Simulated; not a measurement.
Rb₂S (antifluorite), relaxed with r2SCAN, was run in a PAW code under altered settings. All numbers are computed, without spin polarisation but where a row says otherwise.

```yaml
crystal:
  lattice:
    - [0.00000, 3.88448, 3.88448]
    - [3.88448, 0.00000, 3.88448]
    - [3.88448, 3.88448, 0.00000]
  atoms:
    - { symbol: S, position: [0.00000, 0.00000, 0.00000] }
    - { symbol: Rb, position: [0.25000, 0.25000, 0.25000] }
    - { symbol: Rb, position: [0.75000, 0.75000, 0.75000] }
```

The base run's other keys:
```yaml
kpoints:
  mp_grid: { grid: [4, 4, 4] }
hamiltonian:
  xc: r2scan
scf:
  occupations: { method: fixed }
  n_extra_bands: 4
```

It takes 6 iterations with 2975 plane waves at 500 eV and 8 k points, and leaves a mean stress of +0.01 GPa. The gap over this mesh is 2.361 eV.

Outcomes, with energy and stress as changes against the base:
```csv
setting,outcome,ΔF (meV/atom),Δ mean stress (GPa),gap on the mesh (eV),iterations
accuracy: low,converged,0.0,0.00,2.361,6
scf.n_extra_bands: 5000,refused,–,–,–,–
basis.ecutrho_ratio: 2,"converged, warned",0.0,0.00,2.361,6
scf.occupations: cold 0.05,converged,0.0,0.00,2.361,6
"kpoints.mp_grid.grid: [5, 5, 5]",converged,0.0,0.00,2.392,6
hamiltonian.pseudopotentials: ultrasoft,refused,–,–,–,–
hamiltonian.dispersion: d4,converged,-36,-0.17,2.361,6
magnetization.initial_magnetization: 6.0,refused,–,–,–,–
"kpoints.mp_grid.shift: [0.5, 0.5, 0.5]","converged, warned",0.0,0.00,2.688,6
scf.max_iter: 2,not converged,–,–,–,2
hamiltonian.xc: pbesol (cutoff then 420 eV),converged,–,-0.61,1.925,6
hamiltonian.xc: lda (cutoff then 420 eV),converged,–,-1.62,1.721,6
```
A dash marks a value that wasn't obtained or can't be compared. Stress is positive in compression. 

- scf.n_extra_bands: 5000. The input is refused before any iteration. Error: inconsistent input (scf.n_extra_bands, basis.ecutwfc, kpoints): n_bands = 5012 exceeds the smallest per-k basis n_pw = 2938 (k-point 2, counted from 0 among those solved) — raise basis.ecutwfc or lower scf.n_extra_bands
- basis.ecutrho_ratio: 2. Energy, stress and gap stay within 1 meV an atom, 0.1 GPa and 0.005 eV of the base. The result hardly depends on this setting here. Warned: cutoff below recommended.
- hamiltonian.pseudopotentials: ultrasoft. It is rejected at once. Error: YAML parse error: line 14 column 29: unknown variant `uspp`, expected one of nc, nc_fr, paw, paw_fr, all_electron
- hamiltonian.dispersion: d4. The free energy moves by -36 meV an atom, the mean stress by -0.17 GPa and the gap on the mesh by 0.000 eV (to 2.361). A pairwise correction adds to energy, forces and stress and leaves the bands alone.
- magnetization.initial_magnetization: 6.0. The input is refused before any iteration. Error: inconsistent input (scf.occupations.method, magnetization): a σ = 0 step fill (method: fixed, or a smearing width below the step floor) with no hard lock on the total moment puts the same N_el/2 bands in each spin channel, which gives a total moment of zero, but the starting moments sum to +6.0000 μB […]
- kpoints.mp_grid.shift: [0.5, 0.5, 0.5]. The free energy moves by 0.0 meV an atom, the mean stress by 0.00 GPa and the gap on the mesh by +0.327 eV (to 2.688). The mesh breaks the crystal's symmetry, so the stress, and any force that symmetry no longer fixes, lose it too. The gap changes mostly because other points are sampled; a mesh that misses a band edge overestimates it. Warned: symmetry narrowed by mesh.
- scf.max_iter: 2. The run did not converge. It stopped after 2 iterations; the base needs 6. Nothing that it printed is a property of the solid. Error: did not converge after 2 iterations: dr2 = 1.86e-3 (threshold 1.00e-7), under the density mixer `msr1`, which `scf.mixing.algorithm: auto` chose by the deck's other keys (type `scf.mixing.algorithm: msr1` to keep it) […]
- hamiltonian.xc: pbesol. The cutoff follows the functional, from 500 to 420 eV. The mean stress moves by -0.61 GPa and the gap on the mesh by -0.436 eV (to 1.925). It's another functional on the same cell, so totals aren't comparable.
- hamiltonian.xc: lda. The cutoff follows the functional, from 500 to 420 eV. The mean stress moves by -1.62 GPa and the gap on the mesh by -0.640 eV (to 1.721). It's another functional on the same cell, so totals aren't comparable.

Within 1 meV an atom, 0.1 GPa and 0.005 eV of the base stay: accuracy: low; basis.ecutrho_ratio: 2; scf.occupations: cold 0.05.

Cost: 10 of the runs behind this (inputs of 3 atoms; 1 unconverged or failed) lasted 0.49 to 1.7 s of wall time each (median 1.5 s), on 4 threads (processor not recorded). Among them: r2SCAN single point, 1.7 s. Launch command: `dft run input.yaml --threads 4 --pin off --max-ram 3686MiB --backend cpu --events-out ev --progress --plain --runs-dir out`. The program was a development build.
